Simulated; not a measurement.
FeBiO3 at a changed volume — field gradients at the nuclei

The cell is a structure deposited in the COD, relaxed with PBE at fixed cell and then changed (volume scaled by 1.06, ions relaxed).

```
CELL_PARAMETERS angstrom
2.84458 1.64232 4.71472
-2.84458 1.64232 4.71472
0.00000 -3.28464 4.71472
ATOMIC_POSITIONS crystal
Fe 0.77398 0.77398 0.77398
Fe 0.27398 0.27398 0.27398
Bi 0.99820 0.99820 0.99820
Bi 0.49820 0.49820 0.49820
O 0.06637 0.46438 0.62117
O 0.46438 0.62117 0.06637
O 0.62117 0.06637 0.46438
O 0.12117 0.96438 0.56637
O 0.56637 0.12117 0.96438
O 0.96438 0.56637 0.12117
```

Atoms are numbered from 1 in the order listed; like atoms form one site, named after its first atom.

Computed with an electronic-structure code: DFT, PBE, plane waves and PAW, scalar-relativistic, collinear spin, 420 eV cutoff, Γ-centred 8×8×8 k-points, Fermi–Dirac smearing 0.05 eV. Start moments as typed (μB): 5 on each Fe, none on the rest. The program fits them to the shells of the files, so those used differ somewhat.

V_zz is the principal component of the electric field gradient with the largest magnitude, η = (V_xx − V_yy)/V_zz and C_Q = eQV_zz/h. Directions are in the Cartesian axes of the cell vectors above, for the atom listed; none is given where the gradient is under 0.02 or η is above 0.95.

```
site  first atom                                               first shell  V_zz (10²¹ V/m²)     η  direction of V_zz (x, y, z)
  Fe           1                                        6 O at 1.95–2.25 Å              4.77  0.00               0.00 0.00 1.00
  Bi           3                                        6 O at 2.29–2.51 Å             -21.3  0.00               0.00 0.00 1.00
   O           5  2 Fe at 1.95–2.25 Å, 1 Bi at 2.29 Å; also 1 Bi at 2.51 Å             -3.01  0.66             -0.48 0.75 -0.45
```

An axis of threefold or higher order runs through Fe and Bi, so V_zz lies along it and η is zero.

Runs of this kind can end above the lowest electronic state. With no gap above 0.1 eV, as in a metal, the gradients can converge slowly in k. Spin–orbit coupling is left out, which by the program's warning shifts gradients at and beside heavy atoms such as Bi by some per cent, and by up to a factor of two. Semilocal functionals can leave a metal where correlation in the d or f shell opens a gap in the real compound, and that would change the values at and beside Fe. With these PAW files V_zz is typically within 2 to 3 % of all-electron values, but misses above 10 % occur on Fe. Measured BiFeO3 orders antiferromagnetically, but in this run all moments are parallel, as the start or the cell imposes: fields and spin densities carried over to other atoms belong to this order alone, and gaps, moments and gradients can differ too.

The relaxation (11 steps) took 7.2 min of wall time (25 min of CPU time) and 1.4 GiB at its peak, on 4 threads of Intel Xeon Platinum 8488C (Sapphire Rapids) (x86_64; 16 cores open to the job, memory cap 8.0 GiB, no GPU), a shared host with a load of 0.7 a core.
